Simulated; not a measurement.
## PBEsol volumes against measured ones

Plane waves and PAW to 420 eV, scalar-relativistic (no spin–orbit coupling). k-meshes: Th2N3 8×8×4, ThAs2 6×6×4, ThGe2Rh2 8×8×8, ThSeO 6×6×4. Gaussian smearing of 0.05 eV, spin: none. Each cell was relaxed to zero pressure and fitted.

```json
{"compound": "Th2N3", "space group": "P-3m1", "measured volume (Å³/atom)": "16.17"}
{"compound": "ThAs2", "space group": "P4/nmm", "measured volume (Å³/atom)": "23.86"}
{"compound": "ThGe2Rh2", "space group": "I4/mmm", "measured volume (Å³/atom)": "17.97"}
{"compound": "ThSeO", "space group": "P4/nmm", "measured volume (Å³/atom)": "19.10"}
```

**Question.** How far off is PBEsol?

**Answer.** 
| compound | computed V0 (Å³/atom) | error (%) | B0 (GPa) |
| --- | --- | --- | --- |
| Th2N3 | 15.78 | -2.4 | 156 |
| ThAs2 | 23.29 | -2.4 | 96 |
| ThGe2Rh2 | 17.72 | -1.4 | 166 |
| ThSeO | 18.60 | -2.6 | 130 |

Over these 4 crystals the mean error is -2.2 % and the mean absolute one 2.2 %. The measured cells are mostly at room temperature, the calculation at zero kelvin without zero-point motion; part of the error can come from the PAW datasets, made for PBE, and from the spin–orbit coupling left out. Runs with a U, poor fits and states in doubt are left out.

Caveats: the cell was built from a structure type's sites at the measured volume.

Cost: 24 of the runs behind this (PBEsol fixed-volume relaxation; inputs of 5 to 6 atoms) needed 3.7 to 11 s of wall time each (median 8.2 s), on 8 threads of Arm Neoverse V1 or Arm Neoverse V2. Launch command: `dft run input.yaml --threads 8 --pin off --max-ram 12288MiB --backend cpu --events-out ev --progress --plain --runs-dir out`. The hosts were shared with other jobs. The program was a development build.
